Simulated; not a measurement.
A trial structure of InBiO was built thus: random cell by space group and Wyckoff sites (Cmmm, No. 65). Lengths were set from tabulated atomic sizes, so they are only a guess.

```yaml
crystal:
  lattice:
    - [2.68356, -5.21413, 0.00000]
    - [2.68356, 5.21413, 0.00000]
    - [0.00000, 0.00000, 5.30427]
  atoms:
    - { symbol: In, position: [0.50000, 0.50000, 0.00000] }
    - { symbol: Bi, position: [0.00000, 0.00000, 0.00000] }
    - { symbol: O, position: [0.50000, 0.50000, 0.50000] }
```

Computed with an electronic-structure code, DFT PBE, scalar-relativistic, plane waves, PAW. Cutoff 420 eV, Gaussian smearing, Γ-centred meshes. Cell and atoms relax first on a coarse mesh and then on a finer one. In between, the cell is made exact in the group found at 0.06 Å. In metals the finer mesh still leaves noise of several meV/atom or more. The steps can't lower the symmetry of their start. No spin polarisation.

A guess keeps its type if space group and coordination stay and the shape of the cell changes little (axis ratios within about 15 %, angles within 6°); the volume may change.

Question: Does it keep its structure type, or change into something else?

Answer: It doesn't keep its type. The symmetry goes from Cmmm (No. 65) to P4/mmm (No. 123). The volume per atom shrinks by 45.6 %, from 49.5 to 26.9 Å³. The shortest distance goes from 2.65 Å (In–O) to 2.00 Å (In–O). Counting neighbours within 15 % of an atom's shortest distance, the start has Bi 2, In 4, O 2 and the end Bi 4, In 2, O 2. In detail, at the end around In lie 2 O at 2.00 Å and 4 Bi at 3.18 Å; Bi is surrounded by 4 In at 3.18 Å; O has 2 In at 2.00 Å.

```
In Bi O
1.0
     4.49334    0.00000    0.00000
     0.00000    4.49334    0.00000
     0.00000    0.00000    3.99691
In Bi O
1 1 1
Direct
  0.50000 0.50000 0.00000
  0.00000 0.00000 0.00000
  0.50000 0.50000 0.50000
```

Formation energies are uncorrected and refer to the elements' standard structures at the same level (O₂ as a molecule).

Question: At what energy does it end?

Answer: −0.07 eV/atom.

The last run used a 10×10×12 mesh (in the run's order of axes) for its 3-atom cell and Gaussian smearing of 0.10 eV. These runs have no spin–orbit coupling, which can matter for Bi. A structure relaxed within its symmetry needn't be a true minimum. Another cell of InBiO relaxed alike, in P4/nmm, lies 0.67 eV/atom lower, so this cell isn't the stable form at this level.

Wall-clock times, where recorded: PBE single point (3 atoms), 4.7 s; PBE cell relaxation (3 runs, 3 to 6 atoms), 53 to 75 s each. They ran on one thread of Arm Neoverse V1. Launch command: `dft run input.yaml --threads 1 --pin off --max-ram 2560MiB --backend cpu --events-out ev --progress --plain --runs-dir out`. The times give a sense of scale, and aren't a controlled comparison. The hosts were shared, so the times are rough. The program was a development build.
